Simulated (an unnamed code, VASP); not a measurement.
# LiBr: VASP beside the unnamed code

```
Li Br
1.0
     4.17709    0.00000    0.00000
    -2.08854    3.61746    0.00000
     0.00000    0.00000   20.36292
Li Br
6 6
Direct
  0.00000 0.00000 0.00009
  0.33333 0.66667 0.16612
  0.66667 0.33333 0.33309
  0.00000 0.00000 0.50009
  0.66667 0.33333 0.66612
  0.33333 0.66667 0.83309
  0.00000 0.00000 0.12529
  0.33333 0.66667 0.29175
  0.66667 0.33333 0.45866
  0.00000 0.00000 0.62529
  0.66667 0.33333 0.79175
  0.33333 0.66667 0.95866
```

Alike in both runs: functional PBE; k mesh 6 × 6 × 2; occupations gaussian, width 0.02 eV; no spin polarisation.

The unnamed code relaxed the structure, and its values are those at the end. VASP's run is a single point on that final structure, the one shown.

|  | VASP | unnamed code |
| --- | --- | --- |
| version | VASP 6.6.1 | unnamed code |
| potentials or method | VASP PAW PBE potentials, release 64 (Li_sv, Br) | scalar-relativistic, plane waves, PAW |
| plane-wave cutoff (eV) | 520 | 420 |
| valence electrons in the cell | 60 | 60 |

The unnamed code gave:

| Property | Result |
| --- | --- |
| gap on the k mesh at the Fermi level (eV) | 4.92 |
| least direct gap on the mesh (eV) | 4.92 |

Q: What did VASP give for the same quantities?

A: gap on the k mesh at the Fermi level (eV): 4.93; least direct gap on the mesh (eV): 4.93.

 A k mesh can miss the band edges. Expect the measured gap to be larger: semilocal functionals such as PBE lack the derivative discontinuity.

Time and hardware:

- unnamed code: 69 s of wall time on 1 thread of an Arm Neoverse V1, started by `dft run input.yaml --threads 1 --pin off --max-ram 2560MiB --backend cpu --events-out ev --progress --plain --runs-dir out`.

Each time is that of a single run on a host shared with other jobs, which can slow it. The unnamed code's time covers its whole relaxation, of 4 steps. The unnamed code was a development build.
